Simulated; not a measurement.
One slab under several functionals: bcc Ta (111), 5 layers

All-electron LAPW, scalar-relativistic, no spin–orbit coupling; no spin polarisation. Each functional has its own bulk lattice constant and relaxed 1×1 slab, with 16 to 20 Å of vacuum and a dipole correction.

| functional | area (Å²) | γ (J/m²) | Φ (eV) | Δd12 (%) |
| --- | --- | --- | --- | --- |
| LDA | 18.33 | ? | 3.97 | -18.5 |
| PBEsol | 18.65 | 3.02 | 3.81 | -16.5 |
| PBE | 19.09 | 2.74 | ? | -16.0 |
| r²SCAN | 18.92 | 2.97 | 3.67 | -14.9 |

Task: Give the missing entry: row "LDA", column "γ (J/m²)".

Result: 3.10.

Task: Fill in "Φ (eV)" for the row "PBE".

Result: 3.71.

Run times: 12 timed runs behind this took 17 s to 11 min of wall time each (median 1.7 min), on 2 threads of various AMD EPYC, Arm Neoverse and Intel Xeon processors. Shared hosts; development build.
